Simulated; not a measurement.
A sheet of MoSe$_{2}$ under strain

A free-standing layer, 3 atoms in a cell of 3.236 × 3.236 Å at 120° (1T type), 3.47 Å between its outer nuclei, built from a prototype, its stability not tested in these runs. The program: PBE+D3(BJ), PAW, 420 eV, 18×18×1 mesh. It is strained by x per cent equally along both axes, atoms relaxed; y is the tensile stress along x per length. The small cell can't ripple, as a free sheet would under compression.

```tsv
x (%)	y (N/m)	vacuum level over E_F (eV)
-4.0	-5.75	4.59
-2.0	-2.54	4.57
0.0	0.00	4.55
2.0	1.95	4.53
4.0	3.35	4.53
7.0	?	?
```

Fit y = c1 x + c2 x² to the other rows, give the stiffness, and predict the missing row.

Least squares on the rows shown. y = 1.135 x − 0.07493 x². The stiffness C11 + C12 is 100 c1 = 114 N/m. At x = 7.0 the fit asked for gives 4.27 N/m. The run gave 4.60 N/m, so the fit is 0.33 N/m too low, 3.2 % of the span of the series, against an rms of 0.02 N/m on the fitted rows. The row lies outside the fitted range. With a term in x³ added, a fit to the same known rows predicts 4.58 N/m, so most of the miss is curvature that the known rows already hold.

In the withheld run the vacuum level lies 4.62 eV over E_F.

Cost: 6 runs of about 4.8 core-minutes in all, on Intel Xeon 6975P-C (Granite Rapids) (shared hosts).